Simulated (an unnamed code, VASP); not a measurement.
# Two plane-wave programs on Fe

```
Fe
1.0
     2.32278    0.00000    0.00000
     0.00000    2.32278    0.00000
     0.00000    0.00000    2.32278
Fe
1
Direct
  0.00000 0.00000 0.00000
```

Alike in both runs: task single point; functional PBEsol; k mesh 16 × 16 × 16; occupations fermi-dirac, width 0.1 eV; no spin polarisation.

```csv
,VASP,unnamed code
version,VASP 6.6.1,unnamed code
potentials or method,"VASP PAW PBE potentials, release 64 (Fe)","plane waves (420 eV) with PAW, scalar-relativistic"
plane-wave cutoff (eV),520,420
valence electrons in the cell,8,16
```

```tsv
	VASP	unnamed code	unnamed code less VASP
pressure (GPa)	-20.7	-20.3	+0.37
```

The two sets of potentials don't hold the same shells in valence. The unnamed code warned: «pseudo_functional_mismatch».

Caveats: so large a pressure means that the cell lies far from this level's equilibrium, or that cutoff or potentials fall short (VASP); the potentials were made for another functional, which shifts forces and pressure (VASP); the run has no spin polarisation. Spin polarisation is off, so any magnetic state and its effect on volume and gap are missing.

Time and hardware:

|  | VASP | unnamed code |
| --- | --- | --- |
| wall time | not given | 1.5 s |
| run on | 1 core | 2 threads |
| processor | Intel Xeon 6975P-C | Intel Xeon Platinum 8175M (Skylake/Cascade Lake) |
| launch command | `mpirun -np 1 vasp_std > vasp.out` | not recorded |

Each run was timed once on a shared host, so it is rough. A run may also have computed things that aren't shown. The unnamed code was a development build. These times show the scale of the cost.
